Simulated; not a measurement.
# AlAs with Fe replacing Al: ⁵⁷Fe Mössbauer parameters

Cell: a supercell of AlAs (zinc blende type, F-43m) built from a structure deposited in the COD, with the ions relaxed around the defect (PBE).

```cif
data_structure
_symmetry_space_group_name_H-M 'P 1'
_symmetry_Int_Tables_number 1
_cell_length_a 12.0084
_cell_length_b 12.0084
_cell_length_c 12.0084
_cell_angle_alpha 60.000
_cell_angle_beta 60.000
_cell_angle_gamma 60.000
_cell_volume 1224.44
loop_
_atom_site_label
_atom_site_type_symbol
_atom_site_fract_x
_atom_site_fract_y
_atom_site_fract_z
_atom_site_occupancy
Fe1 Fe 0.00000 0.00000 0.00000 1
Al2 Al 0.00152 0.00152 0.32978 1
Al3 Al 0.00152 0.00152 0.66718 1
Al4 Al 0.00152 0.32978 0.00152 1
Al5 Al 0.00091 0.33303 0.33303 1
Al6 Al 0.00152 0.32978 0.66718 1
Al7 Al 0.00152 0.66718 0.00152 1
Al8 Al 0.00152 0.66718 0.32978 1
Al9 Al 0.00058 0.66647 0.66647 1
Al10 Al 0.32978 0.00152 0.00152 1
Al11 Al 0.33303 0.00091 0.33303 1
Al12 Al 0.32978 0.00152 0.66718 1
Al13 Al 0.33303 0.33303 0.00091 1
Al14 Al 0.33303 0.33303 0.33303 1
Al15 Al 0.33281 0.33281 0.66719 1
Al16 Al 0.32978 0.66718 0.00152 1
Al17 Al 0.33281 0.66719 0.33281 1
Al18 Al 0.33281 0.66719 0.66719 1
Al19 Al 0.66718 0.00152 0.00152 1
Al20 Al 0.66718 0.00152 0.32978 1
Al21 Al 0.66647 0.00058 0.66647 1
Al22 Al 0.66718 0.32978 0.00152 1
Al23 Al 0.66719 0.33281 0.33281 1
Al24 Al 0.66719 0.33281 0.66719 1
Al25 Al 0.66647 0.66647 0.00058 1
Al26 Al 0.66719 0.66719 0.33281 1
Al27 Al 0.66647 0.66647 0.66647 1
As28 As 0.08172 0.08172 0.08172 1
As29 As 0.08294 0.08294 0.41706 1
As30 As 0.08172 0.08172 0.75485 1
As31 As 0.08294 0.41706 0.08294 1
As32 As 0.08294 0.41706 0.41706 1
As33 As 0.08267 0.41624 0.75054 1
As34 As 0.08172 0.75485 0.08172 1
As35 As 0.08267 0.75054 0.41624 1
As36 As 0.08267 0.75054 0.75054 1
As37 As 0.41706 0.08294 0.08294 1
As38 As 0.41706 0.08294 0.41706 1
As39 As 0.41624 0.08267 0.75054 1
As40 As 0.41706 0.41706 0.08294 1
As41 As 0.41662 0.41662 0.41662 1
As42 As 0.41662 0.41662 0.75014 1
As43 As 0.41624 0.75054 0.08267 1
As44 As 0.41662 0.75014 0.41662 1
As45 As 0.41624 0.75054 0.75054 1
As46 As 0.75485 0.08172 0.08172 1
As47 As 0.75054 0.08267 0.41624 1
As48 As 0.75054 0.08267 0.75054 1
As49 As 0.75054 0.41624 0.08267 1
As50 As 0.75014 0.41662 0.41662 1
As51 As 0.75054 0.41624 0.75054 1
As52 As 0.75054 0.75054 0.08267 1
As53 As 0.75054 0.75054 0.41624 1
As54 As 0.75000 0.75000 0.75000 1
```

Sites (sets of like atoms) are named by element and the number of their first atom in this list.

All values are calculated (DFT, PBE+U (U = 4.0 eV on Fe d), plane waves and PAW, scalar-relativistic, collinear spin, 420 eV cutoff, Γ-centred 2×2×2 k-points, Fermi–Dirac smearing 0.01 eV, cell charge -1), not measured. Start moments as typed (μB): 4 on each Fe, none on the rest.

Isomer shifts (against α-Fe) follow from the electron density at the nucleus, δ = α(ρ − ρ₀), with α = -0.366 mm s⁻¹ a₀³ and ρ₀ = 14904.00 a₀⁻³ from a line fitted to 10 measured compounds at this level of theory (rms miss 0.11 mm/s). ΔE_Q = ½eQV_zz(1 + η²/3)^½ with Q = 0.160 b for the 14.4 keV state. B_c is the Fermi-contact field along the atom's own moment; orbital and dipolar fields are not included.

Q: Where do the absorption lines lie when the magnetic splitting is averaged out (above the ordering temperature, with the gradients of this state)?

A: Fe (1 atom a cell): δ = 0.25, |ΔE_Q| = 3.05 mm/s, a doublet at -1.27 and 1.78 mm/s.

Q: And the six lines of Fe from the contact field alone, leaving the quadrupole term aside?

A: With |B_c| = 12.6 T and nuclear moments 0.090604 and -0.15532 μN the lines lie at -1.78, -0.92, -0.07, 0.58, 1.43, 2.29 mm/s, in the ratio 3:2:1:1:2:3 for a powder.

The defect repeats with the cell of 54 atoms, so it feels its images: sites between two images don't show the values beside a lone defect, and zeros or small values of η there can come from the images' arrangement. The relaxation keeps the site symmetry -43m of the start, so the impurity can't leave its site; a start off the site could end lower. A uniform background compensates the cell's charge. The electronic state that the run reached has lower symmetry than the atoms (orbital or charge order), so like atoms can differ and cubic sites can carry a gradient. With these PAW files V_zz is typically within 2 to 3 % of all-electron values, but misses above 10 % occur on Fe. Semilocal functionals underestimate the core's spin polarisation, so contact fields of ionic iron come out too small in magnitude. On Fe B_c is a small difference of large parts, and can be wrong severalfold and even in sign.

The run behind this (54 atoms in its input) took 19 min on 4 threads of Arm Neoverse V1, with a peak memory of 8.3 GiB. The command was `dft run input.yaml --threads 4 --pin off --max-ram 10240MiB --backend cpu --events-out ev --progress --plain --runs-dir out`. The host was shared, so the time is rough. The program was a development build.
